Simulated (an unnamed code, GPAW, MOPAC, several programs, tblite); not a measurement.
## Many methods on one cell: SiSnClCl (chair-type functionalised monolayer)

SiSnClCl (chair-type functionalised monolayer), relaxed with r2SCAN in the unnamed code, was computed with several methods. In-plane lattice: a = 4.346 Å, b = 4.346 Å, γ = 120.0°; thickness between the outer nuclei 5.16 Å. Si has 1 Cl at 2.08 Å and 3 Sn at 2.62 Å; Sn has 1 Cl at 2.34 Å and 3 Si at 2.62 Å; Cl has 1 Si at 2.08 Å; Cl has 1 Sn at 2.34 Å. No spin polarisation. The prototype was imposed, so other structures may be more stable.

```cif
data_structure
_symmetry_space_group_name_H-M 'P 1'
_symmetry_Int_Tables_number 1
_cell_length_a 4.3457
_cell_length_b 4.3457
_cell_length_c 34.1003
_cell_angle_alpha 90.000
_cell_angle_beta 90.000
_cell_angle_gamma 120.000
_cell_volume 557.71
loop_
_atom_site_label
_atom_site_type_symbol
_atom_site_fract_x
_atom_site_fract_y
_atom_site_fract_z
_atom_site_occupancy
Si1 Si 0.33333 0.66667 0.30391 1
Sn1 Sn 0.66667 0.33333 0.28214 1
Cl1 Cl 0.33333 0.66667 0.36495 1
Cl2 Cl 0.66667 0.33333 0.21365 1
```
Periodic in the plane only; c spans the vacuum.

Gaps and times are for a single point on this cell. Times are rough, from shared hosts (Arm Neoverse V1), and each method has its own mesh and cell size. A dagger marks a closed or tiny gap in a crystal that DFT finds insulating: a failure of the method or a wrong SCF state. PM6 (MOPAC), PM7 (MOPAC), GFN1-xTB (tblite), GFN2-xTB (tblite) treat a cluster of cells at its zone centre, which samples few k points: where these miss a band edge, the gap comes out too large for that reason alone. Gaps from k meshes are read at a limited set of points (mesh, symmetry points, PBE's band edges), so each method's own least gap may be somewhat smaller. xTB and the PM methods were fitted mostly to molecules, and can miss a solid's gap by electronvolts. Minimal bases can be far off for gaps. GLLB-SC's gap includes the derivative discontinuity. d marks a direct gap, i an indirect one (no mark: not told apart).

```tsv
method	kind	gap (eV)	atoms computed	processor time
GFN1-xTB (tblite)	tight binding	0.22†	36	–
GFN2-xTB (tblite)	tight binding	0.00†	36	–
PM7 (MOPAC)	semi-empirical	7.48	36	–
light PBE (260 eV and a coarse mesh)	light plane-wave	0.69 d	4	6.4 s
PBE/single zeta (GPAW)	small basis	0.34 d	4	–
PM6 (MOPAC)	semi-empirical	4.14	36	–
PBE	semilocal	0.71 d	4	35 s
r2SCAN	semilocal	0.96 d	4	78 s
GLLB-SC (GPAW)	model potential	1.54	4	–
```

Against r2SCAN (0.96 eV) and with closed or daggered gaps left aside, the nearest gap at the points sampled is that of PBE (-0.25 eV) and the farthest that of PM7 (MOPAC) (+6.52 eV). r2SCAN is only a yardstick of convenience: semilocal gaps usually lie below measured ones, which GLLB-SC and hybrids aim to mend.

Spin-orbit coupling is left out, which matters wherever the heavy atoms make up the band edges.
